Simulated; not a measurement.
## Calculated Zr-91 NMR of the central transition for ZrSe3

Cell: a COD entry, ions relaxed with PBE at fixed cell.

Space group P2_1/m (No. 11); a = 5.4100, b = 3.7700, c = 9.4500 Å, β = 97.50°.

| site | Wyckoff | site symmetry | x | y | z |
| --- | --- | --- | --- | --- | --- |
| Zr | 2e | m | 0.7143 | 0.2500 | 0.3423 |
| Se3 | 2e | m | 0.8894 | 0.7500 | 0.1666 |
| Se5 | 2e | m | 0.4515 | 0.7500 | 0.1737 |
| Se7 | 2e | m | 0.7631 | 0.7500 | 0.5551 |

One atom of each set is listed.

The numbers come from a DFT calculation (r2SCAN, plane waves and PAW, scalar-relativistic, 500 eV cutoff, Γ-centred 8×12×5 k-points, Fermi–Dirac smearing 0.02 eV).

Zr-91 has I = 5/2 and Q = -176.0 mb (Pyykkö 2018); at 9.4 T its Larmor frequency is ν₀ = 37.4 MHz. Only the quadrupole interaction is simulated: positions count from each site's isotropic chemical shift, and J coupling is left out, as are shift anisotropy and dipolar coupling, which fast spinning averages.

Simulated pattern of one Zr site (fast magic-angle spinning, Gaussian broadening 0.07 kHz):

```csv
offset (kHz),height
-2.433,0
-2.324,4
-2.216,8
-2.107,9
-1.999,9
-1.890,18
-1.782,27
-1.673,30
-1.564,33
-1.456,38
-1.347,53
-1.239,100
-1.130,75
-1.022,69
-0.913,72
-0.805,89
-0.696,78
-0.588,60
-0.479,52
-0.370,46
-0.262,42
-0.153,38
-0.045,13
0.064,0
```

(1) Which |C_Q| and η does the pattern imply?

Results:

(1) The pattern spans 2.27 kHz before broadening and its centre of gravity is at -0.977 kHz, which fixes P_Q; the places of the horns and steps fix η. That gives P_Q = 2.47 MHz, |C_Q| = 2.35 MHz and η = 0.56. The sign of C_Q can't be read from the pattern.

The largest force is 0.4 eV/Å, so the atoms aren't at the calculated equilibrium and relaxing them would move these values. Without spin–orbit coupling (the program notes it for Zr) the gradients can shift by some per cent, and by up to a factor of two, as the program warns. With a gap of 0.5 eV on this mesh, the gradients can still move by some per cent as the k-mesh gets denser.

Hardware: 1 thread of Arm Neoverse V2 (aarch64; 8 cores open to the job, memory cap 3.0 GiB, no GPU), a shared host with a load of 1.0 a core. Wall time 4.4 min, CPU time 4.4 min, peak memory 1.9 GiB.
